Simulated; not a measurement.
Computed with an electronic-structure code, DFT PBE, scalar-relativistic, plane waves, PAW. Settings: cutoff 420 eV, Γ-centred meshes spaced at most about 0.3 Å⁻¹, and about 0.25 Å⁻¹ or finer for metals (2π included), Gaussian smearing. No spin polarisation in the final relaxations.

Temperature and zero-point effects are left out.

Two relaxed structures of Al₂InN₃:

A.

```
CELL_PARAMETERS angstrom
4.76999 0.00000 0.00000
-2.38499 4.13093 0.00000
0.00000 0.00000 3.75699
ATOMIC_POSITIONS crystal
Al 0.33333 0.66667 0.16593
Al 0.66667 0.33333 0.83407
In 0.00000 0.00000 0.50000
N 0.33333 0.66667 0.67111
N 0.66667 0.33333 0.32889
N 0.00000 0.00000 0.00000
```

B.

```
CELL_PARAMETERS angstrom
5.47709 0.00000 0.00000
-2.73854 4.74330 0.00000
0.00000 0.00000 2.63208
ATOMIC_POSITIONS crystal
Al 0.33333 0.66667 0.00000
Al 0.66667 0.33333 0.00000
In 0.00000 0.00000 0.00000
N 0.50000 0.00000 0.50000
N 0.50000 0.50000 0.50000
N 0.00000 0.50000 0.50000
```

**Question.** Which form is favoured at zero pressure, and by what margin per atom?

**Answer.** B is lower, by 0.37 eV/atom. A has space group P-3m1 (No. 164), 12.3 Å³/atom and no gap on its mesh; B has space group P6/mmm (No. 191), 11.4 Å³/atom and no gap. Counting N atoms around Al and In (those within 1.25 times the shortest such distance or 1.15 times the sum of covalent radii; the shortest distance is added where it is long for a bond), A has Al 2, In 2 and B has Al 6, In 12 from 3.0 Å. The denser one is the lower, and pressure would at first widen the difference. Even the lower one lies +0.18 eV/atom against the reference forms of the elements (uncorrected), so neither is stable at this level. Both come from invented guesses. A third cell relaxed alike, in P-3m1, lies 0.72 eV/atom below the lower of the two.

The zero gap of P-3m1 may come from the functional, which often closes small gaps. A magnetic state wasn't ruled out in cells without spin, among them P-3m1, P6/mmm. Cells relaxed within their symmetry can be saddle points.

The preference for B most likely comes from the Al–N bonding. In A, Al and In each sit in linear N–M–N chains, which leaves Al³⁺ badly undercoordinated and squeezes In–N to half the 3.75699 Å axis, well short of a normal bond. B gives Al six N neighbours, and the gain in ionic and polar covalent bonding probably outweighs the loss of In–N bonding: at 3.0 Å the twelve N atoms around In are hardly bonded to it. In instead lines up along c with a repeat of only 2.63208 Å, shorter than in the metal, so overlapping In 5s and 5p states may well contribute to the missing gap.

Both forms are far from the tetrahedral networks of AlN and InN, which are semiconductors. The third cell lies below the elements as well, so the positive energy of B reflects its geometry, not an inability of Al, In and N to bind at this composition. Whether that cell would resist separation into AlN and InN remains untested.

Run times: 3 of the runs behind this (PBE cell relaxation; inputs of 6 atoms) took 40 s to 2.1 min of wall time each, on one thread of AMD EPYC (Zen 3). Launch command: `dft run input.yaml --threads 1 --pin off --max-ram 2560MiB --backend cpu --events-out ev --progress --plain --runs-dir out`. The hosts were shared, and the program was a development build.
